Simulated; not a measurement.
All numbers below come from DFT PBE, scalar-relativistic, plane waves, PAW. Settings: cutoff 420 eV, Γ-centred meshes spaced at most about 0.3 Å⁻¹, and about 0.25 Å⁻¹ or finer for metals (2π included), Gaussian smearing. Cells run with spin keep no moment; the others have no spin polarisation.

Temperature and zero-point effects are left out.

Question: Which of these relaxed structures of Ta3TiN4 is the lowest in energy?
A.

Space group Pm-3m (No. 221). a = 4.380 Å, b = 4.380 Å, c = 4.380 Å, α = 90.00°, β = 90.00°, γ = 90.00°
| atom | site | symmetry | x | y | z |
| --- | --- | --- | --- | --- | --- |
| Ti | 1a | m-3m | 0.0000 | 0.0000 | 0.0000 |
| Ta | 3c | 4/mm.m | 0.0000 | 0.5000 | 0.5000 |
| N | 3d | 4/mm.m | 0.5000 | 0.0000 | 0.0000 |
| N | 1b | m-3m | 0.5000 | 0.5000 | 0.5000 |

B.

Space group P-3m1 (No. 164). a = 2.924 Å, b = 2.924 Å, c = 11.526 Å, α = 90.00°, β = 90.00°, γ = 120.00°
```tsv
atom	site	symmetry	x	y	z
Ti	1b	-3m.	0.0000	0.0000	0.5000
Ta	1a	-3m.	0.0000	0.0000	0.0000
Ta	2c	3m.	0.0000	0.0000	0.2565
N	2d	3m.	0.3333	0.6667	0.1269
N	2d	3m.	0.3333	0.6667	0.6181
```

Answer: A. The other, B, lies 36 meV/atom higher. Counting N atoms around Ta and Ti (those within 1.25 times the shortest such distance or 1.15 times the sum of covalent radii, 1.27 where that leaves under three): A has Ta 6, Ti 6; B has Ta 6, Ti 6. Both come from invented guesses. The lowest form computed isn't among them: it has Ti and Ta ordered on tungsten carbide sites, space group P-6m2 (No. 187), 10.7 Å³/atom and lies 122 meV/atom below the best shown.

These runs have no spin–orbit coupling, which can matter for Ta. Cells relaxed within their symmetry can be saddle points. Some candidate types were left out of the draw beforehand, so a known form may be missing.
